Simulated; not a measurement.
**WO2 under strain — electric field gradients**

The cell is a diffraction structure from the COD, relaxed with PBE at fixed cell and then changed (z stretched by 3 %, ions relaxed).

```
W O
1.0
     5.57690    0.00000    0.00000
     0.00000    4.89860    0.00000
    -2.89005    0.00000    5.01781
W O
4 8
Cartesian
  1.2462 4.8700 0.0636
  2.8857 2.4207 2.4453
  1.4406 0.0286 4.9542
  -0.1988 2.4779 2.5725
  -0.0459 1.1011 1.1500
  4.1778 3.5504 1.3589
  2.7328 3.7975 3.8678
  -1.4909 1.3482 3.6589
  1.3215 3.4516 1.5111
  2.8104 1.0023 0.9978
  1.3654 1.4470 3.5067
  -0.1236 3.8963 4.0200
```

Atoms are numbered from 1 in the order listed; like atoms form one site, named after its first atom.

All values are calculated (DFT, PBE, plane waves and PAW, scalar-relativistic, collinear spin, 420 eV cutoff, Γ-centred 8×8×8 k-points, Fermi–Dirac smearing 0.05 eV), not measured. Start moments as typed (μB): 2 on each W, none on the rest.

V_zz is the principal component of the electric field gradient with the largest magnitude, η = (V_xx − V_yy)/V_zz and C_Q = eQV_zz/h. ν_Q = 3|C_Q|/[2I(2I − 1)].

¹⁷O: I = 5/2, Q = -25.58 mb. Nuclear quadrupole moments: year-2017 set (Pyykkö).

```json
{"site": "O5", "atoms (order as listed)": "5, 6, 7, 8", "first shell": "3 W at 1.99–2.03 Å; also 1 W at 3.23 Å", "C_Q (MHz)": "-2.36", "η": "0.52", "ν_Q (MHz)": "0.354"}
{"site": "O9", "atoms (order as listed)": "9, 10, 11, 12", "first shell": "3 W at 2.03–2.09 Å", "C_Q (MHz)": "1.93", "η": "0.90", "ν_Q (MHz)": "0.290"}
```

W has no stable isotope with a ground-state quadrupole moment in the table, so these sites are left out.

The run finds no gap above 0.1 eV (a metal, or nearly one), so the gradients can move by 10 % or more with the k-mesh. Without spin–orbit coupling the gradients at and beside W can be off by some per cent, at some sites by more. The start moments die out, and the run ends without spin.

The run behind this (12 atoms in its input) took 3.5 min of wall time on 4 threads of Arm Neoverse V2, with a peak memory of 2.6 GiB. The command was `dft run input.yaml --threads 4 --pin off --max-ram 8192MiB --backend cpu --events-out ev --progress --plain --runs-dir out`. The host was shared, so the time is rough. The program was a development build.
